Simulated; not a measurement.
Theory: DFT PBE, scalar-relativistic, plane waves, PAW. All cells share a 420 eV cutoff and Γ-centred k meshes spaced about 0.3 Å⁻¹ or finer (0.25 for metals, 2π included). No spin polarisation.

All energies are static (0 K, no zero-point motion).

Compare these two cells of Ta₂NbO₄, each relaxed at this level.

A.

```xyz
7
Lattice="6.0085 0.0000 0.0000 0.0000 2.8277 2.8366 0.0000 -2.8277 2.8366" Properties=species:S:1:pos:R:3 pbc="T T T"
Ta    4.3068    0.0000    3.8743
Ta    1.7017    0.0000    3.8743
Nb    3.0043    0.0000    0.9169
O     1.6005   -1.4684    2.5207
O     4.4080    1.4684    2.5207
O     1.6005    1.4684    2.5207
O     4.4080   -1.4684    2.5207
```

B.

```xyz
7
Lattice="3.2162 -3.6808 0.0000 3.2162 3.6808 0.0000 -2.6086 0.0000 4.2557" Properties=species:S:1:pos:R:3 pbc="T T T"
Ta    1.8268    2.0178    1.9511
Ta    1.8268   -2.0178    1.9511
Nb    0.5063    0.0000    0.2031
O     0.2560   -2.2445    3.0840
O     4.9002    0.0000    0.8882
O     0.2560    2.2445    3.0840
O     1.8994    0.0000    1.6057
```

Question: Which is lower in energy, and by how much?

Answer: A is lower, by 44 meV/atom. A has space group Amm2 (No. 38), 13.8 Å³/atom and no gap on its mesh; B has space group Cm (No. 8), 14.4 Å³/atom and no gap. Counting O atoms around Nb and Ta (those within 1.25 times the shortest such distance or 1.15 times the sum of covalent radii; a plus sign parts nearer from farther groups), A has Ta 4, Nb 4+4 and B has Ta 4, Nb 4. The denser one is the lower, and pressure would at first widen the difference. Both come from trial cells of a structure search, whose lowest cell (Amm2, 16.0 Å³/atom) lies 37 meV/atom below the lower of the two.

Spin–orbit coupling, which can matter for Ta, is left out. In Amm2, Cm an odd number of electrons in the primitive cell allows no gap without spin; a larger cell or a magnetic state could open one. Trial moments fell under 0.15 μB along the way in Amm2 and Cm; another start might hold them. Cells relaxed within their symmetry can be saddle points. Some types were kept out of the candidates beforehand, so the set may lack a known form.

Wall-clock times with 7 atoms in the input, where recorded: PBE single point (4 runs), 26 to 35 s each; PBE cell relaxation (3 runs), 3 to 11 min each. They ran on one thread of AMD EPYC 7R43 (Zen 3). Launch command: `dft run input.yaml --threads 1 --pin off --max-ram 2560MiB --backend cpu --events-out ev --progress --plain --runs-dir out`. This isn't a like-for-like benchmark. The hosts were shared, so the times are rough. The program was a development build.
